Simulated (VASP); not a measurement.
The system is TiTe.

```
CELL_PARAMETERS angstrom
0.00000 3.31060 3.31060
3.31060 0.00000 3.31060
3.31060 3.31060 0.00000
ATOMIC_POSITIONS crystal
Ti 0.00000 0.00000 0.00000
Te 0.25000 0.25000 0.25000
```

The cell comes from a database or a generator and needn't be the stable form of this composition.

Base run:

```yaml
Program: VASP 6.6.1
Functional: PBE
Potentials_or_basis: VASP PAW PBE potentials, release 64 (Ti_sv, Te)
Cutoff: 520 eV
k_mesh: 5 × 5 × 5
Occupations: gaussian, width 0.05 eV
Spin: collinear spin, ferromagnetic start
Starting_moments: "[1.0, 0.0] μB"
```

Its results: band gap on the k mesh none (metal or under the smearing width); pressure -3.9 GPa; net moment 2.00 μB per cell; site moments Ti +1.58; Te -0.09 μB.

Task: The run is repeated on the same cell with these changes: hubbard terms from none to Ti d U = 6 eV. What comes out?

Result: Band gap on the k mesh 2.32 eV, indirect (least direct gap 2.50 eV); pressure 2.5 GPa; net moment 2.00 μB per cell; site moments Ti +1.74; Te -0.04 μB.

The U term pushes filled and empty states of the shell apart.

Caveats: spin-orbit coupling is left out, which moves the levels of the heavy elements (some runs); an odd mesh through Γ misses points on the zone boundary, where band edges often lie (some runs); the U is typed as a test and isn't derived for this compound (some runs).

Wall time of the runs with 2 atoms in the input: PBE single point, 54 s; PBE+U single point, 1.8 min. They ran on one MPI rank of Intel Xeon Platinum 8375C (Ice Lake). Launch command: `mpirun -np 1 vasp_std > vasp.out`. Each time covers all that its run computed. The hosts were shared with other jobs.
